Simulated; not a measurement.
Level of theory: DFT PBE, scalar-relativistic, plane waves, PAW. All cells share a 420 eV cutoff and Γ-centred k meshes spaced about 0.3 Å⁻¹ or finer (0.25 for metals, 2π included). No spin polarisation.

These are static total energies at zero pressure.

Two relaxed structures of Al3B2W:

1.

```xyz
6
Lattice="4.6393 -1.6184 0.0000 4.6393 1.6184 0.0000 -3.9747 0.0000 4.8357" Properties=species:S:1:pos:R:3 pbc="T T T"
Al    2.0301    0.0000    4.1012
Al    3.3138    0.0000    0.7485
Al   -0.6795    0.0000    2.8536
B     4.8377    0.0000    4.0729
B     0.4126    0.0000    0.7308
W     5.9971    0.0000    2.0002
```

2.

```xyz
6
Lattice="2.9731 0.0000 0.0000 -1.4866 2.5748 0.0000 0.0000 0.0000 9.9169" Properties=species:S:1:pos:R:3 pbc="T T T"
Al    0.0000    0.0000    8.1780
Al    0.0000    1.7165    3.8026
Al    1.4866    0.8583    6.0267
B     0.0000    1.7165    9.8901
B     1.4866    0.8583    0.0238
W     0.0000    0.0000    1.6312
```

Task: Which is lower in energy, and by how much?

Result: Cell 1 is lower, by 18 meV/atom. Cell 1 has space group Cm (No. 8), 12.1 Å³/atom and no gap on its mesh; cell 2 has space group P3m1 (No. 156), 12.7 Å³/atom and no gap. Counting B atoms around Al and W (those within 1.25 times the shortest such distance or 1.15 times the sum of covalent radii; a plus sign parts nearer from farther groups; the shortest distance is added where it is long for a bond; a slash parts the counts of unlike sites), cell 1 has Al 3/4+1, W 3 and cell 2 has Al 4 from 3.8 Å/4 from 3.9 Å/6 from 2.4 Å, W 6. Cell 1 holds B–B pairs (shortest 1.73 Å); cell 2 holds B–B nets (shortest 1.72 Å). The denser one is the lower, and pressure would at first widen the difference. Both come from trial cells of a structure search.

The k mesh leaves some 4 meV/atom of noise in the energy of each metallic cell. Spin–orbit coupling, which can matter for W, is left out. With atoms moved at random, cell 1 and cell 2 came back.

Wall time of the runs, where recorded: PBE cell relaxation (2 runs, 6 atoms), 68 s to 2.2 min each on one thread; PBE phonon run, 2.7 min on 3 threads. They ran on Arm Neoverse V2. Launch command of the longest: `dft run input.yaml --threads 3 --pin off --max-ram 7680MiB --backend cpu --events-out ev --progress --plain --runs-dir out`. Each time covers all that its run computed. The hosts were shared, and the program was a development build.
